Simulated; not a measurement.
**Is this Ho2SeO2 structure a true minimum?**

It was reached by relaxing an invented guess, and it needn't be the stable form of this composition.

Level of theory: DFT PBE, scalar-relativistic, plane waves, PAW, and for the lanthanide a 4f-in-core norm-conserving potential. Plane waves to 690 eV, a k mesh through Γ of 12×12×4 on the computed 5-atom cell and Gaussian smearing (0.02 eV); no spin polarisation.

The cell below (5 atoms, space group P-3m1 (No. 164)) is relaxed within its symmetry.

```
CELL_PARAMETERS angstrom
3.81470 0.00000 0.00000
-1.90735 3.30363 0.00000
0.00000 0.00000 6.79031
ATOMIC_POSITIONS crystal
Ho 0.33333 0.66667 0.29212
Ho 0.66667 0.33333 0.70788
Se 0.00000 0.00000 0.00000
O 0.33333 0.66667 0.62523
O 0.66667 0.33333 0.37477
```

For the test a repeat of it with 10 atoms (edges 3.81, 3.81, 13.58 Å) was strained at random (σ = 1.5 % a component), the atoms were moved at random (σ = 0.15 Å), and all was relaxed again on a coarse 6×6×1 mesh (in the run’s order of axes) with 0.10 eV smearing, with no symmetry imposed.

Question: What happens?

Answer: It returns, within 1 meV/atom of the unmoved cell on that mesh and with the same symmetry when read at 0.1 Å. So it is stable against the distortions that fit this cell and that this random move excites. Modes that don't fit the cell aren't tested.

The lanthanide is trivalent by construction, without f bands, f moments or other valences.

Wall times, where recorded: PBE single point (10 atoms), 8.9 s; PBE cell relaxation (2 runs, 5 to 10 atoms), 83 s to 3.6 min each. They ran on one thread of Intel Xeon Platinum 8488C (Sapphire Rapids). Launch command: `dft run input.yaml --threads 1 --pin off --max-ram 2816MiB --backend cpu --events-out ev --progress --plain --runs-dir out`. This isn't a like-for-like benchmark. The hosts were shared with other jobs. The program was a development build.
